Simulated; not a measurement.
Computed with an electronic-structure code, DFT PBE, scalar-relativistic, plane waves, PAW. All cells share a 420 eV cutoff and Γ-centred k meshes spaced at most about 0.3 Å⁻¹ (about 0.25 or finer for metals, 2π included). No spin polarisation.

These are static total energies at zero pressure.

Question: Which of these relaxed structures of CdSb3O is the lowest in energy?
A.

```xyz
5
Lattice="3.2645 0.0000 0.0000 0.0000 3.2645 0.0000 0.0000 0.0000 12.1835" Properties=species:S:1:pos:R:3 pbc="T T T"
Cd    1.6322    1.6322    0.0000
Sb    0.0000    0.0000    6.0917
Sb    1.6322    1.6322    2.8139
Sb    1.6322    1.6322    9.3696
O     1.6322    1.6322    6.0917
```

B.

```xyz
10
Lattice="5.9511 0.0000 0.0000 -2.9756 5.1538 0.0000 0.0000 0.0000 8.4758" Properties=species:S:1:pos:R:3 pbc="T T T"
Cd    0.0000    3.4359    4.2379
Cd    2.9756    1.7179    4.2379
Sb    2.9756    0.0000    1.5093
Sb    1.4878    2.5769    1.5093
Sb   -1.4878    2.5769    1.5093
Sb   -1.4878    2.5769    6.9665
Sb    1.4878    2.5769    6.9665
Sb    2.9756    0.0000    6.9665
O     0.0000    0.0000    0.0000
O     0.0000    0.0000    4.2379
```

C.

```xyz
5
Lattice="6.2430 0.0000 0.0000 -3.1215 5.4066 0.0000 0.0000 0.0000 3.9291" Properties=species:S:1:pos:R:3 pbc="T T T"
Cd    0.0000    0.0000    1.9645
Sb    3.1215    0.0000    0.0000
Sb   -1.5608    2.7033    0.0000
Sb    1.5608    2.7033    0.0000
O     0.0000    0.0000    0.0000
```

Answer: A. The next of these, C, lies 211 meV/atom higher. Forms: A P4/mmm; C P6/mmm; B P6/mmm. Counting Cd or Sb atoms around O (for each partner element, those within 1.25 times its shortest distance or 1.15 times the sum of covalent radii, where it is the nearest in units of that sum or under 1.3; the shortest distance is added where it exceeds 1.18 times the sum of covalent radii; a slash parts the counts of unlike sites): A has O 4; C has O 2; B has O 6 from 3.4 Å/12 from 3.3 Å. B holds Sb–Sb nets (shortest 2.98 Å) (bonds between like non-metal atoms; other contacts aren't counted). All come from invented guesses.

No dispersion correction is applied, so the spacing and binding between layers, chains or molecules are poorly described (P4/mmm, P6/mmm at 26.5 Å³/atom), and this can change margins and order among such cells. Spin–orbit coupling, which can matter for Sb, is left out. Cells relaxed within their symmetry can be saddle points. Some types were kept out of the candidates beforehand, so the set may lack a known form.
